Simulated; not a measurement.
**Thermal properties of SmH₃ from its phonons**

Level of theory: DFT PBE, scalar-relativistic, plane waves, PAW, and for the lanthanide a 4f-in-core norm-conserving potential. Plane waves to 690 eV; Γ-centred k mesh 8×8×8; Gaussian smearing of 0.01 eV. No spin polarisation. Phonons by linear response, acoustic sum rule imposed.

Relaxed structure:
```
CELL_PARAMETERS angstrom
4.24232 0.00000 0.00000
0.00000 4.24232 0.00000
0.00000 0.00000 4.24232
ATOMIC_POSITIONS crystal
Sm 0.00000 0.00000 0.00000
Sm 0.50000 0.50000 0.50000
H 0.25000 0.50000 0.00000
H 0.75000 0.50000 0.00000
H 0.00000 0.25000 0.50000
H 0.00000 0.75000 0.50000
H 0.50000 0.00000 0.25000
H 0.50000 0.00000 0.75000
```

The cell was found from a structure generator's guess, not taken from experiment. Some empty bands missed the eigensolver's threshold. The q mesh is coarse, so values between its points are rough. The run warned that its linear response isn't converged on this k mesh, so dielectric tensors, Born charges and infrared intensities are rough, and the frequencies may be too.

Force constants from linear response on a 2×2×2 q mesh, interpolated to a fine mesh.

Phonon density of states, in bins of 20 cm⁻¹:
(bin centre (cm⁻¹), share of modes (%)): (10, 0.0), (30, 0.1), (50, 0.5), (70, 1.7), (90, 5.6), (110, 6.2), (130, 3.8), (150, 5.2), (170, 1.9), (190, 0.0), (210, 0.0), (230, 0.0), (250, 0.0), (270, 0.0), (290, 0.0), (310, 0.0), (330, 0.0), (350, 0.0), (370, 0.0), (390, 0.0), (410, 0.0), (430, 0.1), (450, 0.2), (470, 0.3), (490, 0.5), (510, 0.6), (530, 0.6), (550, 0.6), (570, 0.6), (590, 0.6), (610, 0.7), (630, 0.7), (650, 0.7), (670, 0.7), (690, 0.8), (710, 1.4), (730, 2.0), (750, 2.5), (770, 4.0), (790, 3.9), (810, 5.3), (830, 4.5), (850, 2.9), (870, 3.3), (890, 3.1), (910, 2.1), (930, 1.9), (950, 2.6), (970, 3.0), (990, 3.0), (1010, 4.4), (1030, 2.3), (1050, 2.9), (1070, 2.0), (1090, 2.6), (1110, 3.3), (1130, 3.1), (1150, 1.1)

(1) Give the zero-point energy per atom.

(2) How large are the vibrational entropy and heat capacity at 300 K?

(3) Tabulate them against temperature.

Results:

(1) 129.1 meV.

(2) S = 1.43 k_B and C_V = 1.36 k_B per atom, 45 % of the Dulong–Petit value.

(3)
```tsv
T (K)	F_vib (meV/atom)	S (k_B/atom)	C_V (k_B/atom)
100	127.6	0.47	0.60
200	121.2	0.98	0.91
300	110.9	1.43	1.36
400	96.6	1.88	1.78
500	78.5	2.31	2.09
600	56.9	2.71	2.31
700	31.9	3.08	2.46
800	3.9	3.42	2.57
900	-26.9	3.72	2.65
1000	-60.2	4.01	2.71
```

The lanthanide is trivalent by construction, without f bands, f moments or other valences.

Timing: the PBE phonon run behind this took 4.2 min on 3 threads of Intel Xeon Platinum 8488C (Sapphire Rapids), with a peak memory of 4.1 GiB. Launch command: `dft run input.yaml --threads 3 --pin off --max-ram 8448MiB --backend cpu --events-out ev --progress --plain --runs-dir out`. The host was shared, so the time is rough. The program was a development build.
